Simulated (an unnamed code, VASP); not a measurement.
**MgSe: VASP beside the unnamed code**

Contents of POSCAR:

```
MgSe
1.0
    3.4298717637      0.0000000000      0.0000000000
    0.0000000000      3.4298717637      0.0000000000
    0.0000000000      0.0000000000      3.4298717637
Mg Se
1 1
Direct
    0.0000000000      0.0000000000      0.0000000000
    0.5000000000      0.5000000000      0.5000000000
```

INCAR.step1

```
ALGO     = Normal         # electronic algorithm
EDIFF    = 1E-5           # SCF threshold, eV
ENCUT    = 520            # plane-wave cutoff, eV
GGA      = PE             # functional
ISIF     = 2              # what is computed and relaxed
ISMEAR   = -1             # smearing method
LASPH    = T              # aspherical terms in the spheres
LREAL    = F              # projectors in reciprocal space
LWAVE    = T              # write WAVECAR
NBANDS   = 11             # bands
NELM     = 100            # most SCF steps
PREC     = Accurate       # precision mode
SIGMA    = 0.02           # smearing width, eV
```

File INCAR.step2:

```
ALGO     = Normal         # electronic algorithm
EDIFF    = 1E-7           # SCF threshold, eV
ENCUT    = 520            # plane-wave cutoff, eV
GGA      = PE             # functional
HFSCREEN = 0.2079         # screening, 1/A
ISIF     = 2              # what is computed and relaxed
ISMEAR   = -1             # smearing method
ISTART   = 1            
LASPH    = T              # aspherical terms in the spheres
LCHARG   = T              # write CHGCAR
LELF     = T              # ELF
LHFCALC  = T              # exact exchange
LREAL    = F              # projectors in reciprocal space
LVHAR    = T            
LWAVE    = F              # write WAVECAR
NBANDS   = 11             # bands
NELM     = 100            # most SCF steps
PREC     = Accurate       # precision mode
PRECFOCK = Normal       
SIGMA    = 0.02           # smearing width, eV
```

File KPOINTS:

```
k-points
0
Gamma
  4 4 4
```

Input for the unnamed code:

```yaml
crystal:
  lattice:
    - [3.4298717637, 0.0, 0.0]
    - [0.0, 3.4298717637, 0.0]
    - [0.0, 0.0, 3.4298717637]
  atoms:
    - { symbol: Mg, position: [0.0, 0.0, 0.0] }
    - { symbol: Se, position: [0.5, 0.5, 0.5] }
kpoints:
  mp_grid: { grid: [4, 4, 4] }
hamiltonian:
  xc: hse06
scf:
  occupations: { method: fermi_dirac, width: 0.02 }
  n_extra_bands: 4
output:
  forces: true
  stress: true
  eigenvalues: true
  write_density: true
  write_potential: true
  elf: true
  volumetric_format: npy
```

The cell was built by a generator and needn't be a form met in nature.

Alike in both runs: task single point; functional HSE06; k mesh 4 × 4 × 4; occupations fermi-dirac, width 0.02 eV; no spin polarisation.

|  | VASP | unnamed code |
| --- | --- | --- |
| version | VASP 6.6.1 | unnamed code |
| potentials or method | VASP PAW PBE potentials, release 64 (Mg, Se) | plane waves, PAW |
| plane-wave cutoff (eV) | 520 | 420 |
| valence electrons in the cell | 8 | 26 |

```csv
,VASP,unnamed code,unnamed code less VASP
pressure (GPa),-0.2,0.1,+0.32
```

With one functional, cell and mesh, what is left measures potentials, basis and numerics. The two sets of potentials don't hold the same shells in valence. The unnamed code warned: «stress_exchange_threshold_loose».

Caveats: the k mesh is coarse (spacing up to 0.46 Å⁻¹), so the values aren't converged, least of all with exact exchange; the PAW data sets were made with another functional, which shifts forces and pressure a little (VASP). A k mesh can miss the band edges.

Cost of the runs:

- unnamed code: 20 s of wall time on 4 threads (processor not recorded), started by `dft run input.yaml --threads 4 --pin off --max-ram 3686MiB --backend cpu --events-out ev --progress --plain --runs-dir out`.

Each time is that of a single run on a shared host, so it is rough. A run may also have computed things that aren't shown. The unnamed code was a development build. These times show the scale of the cost.
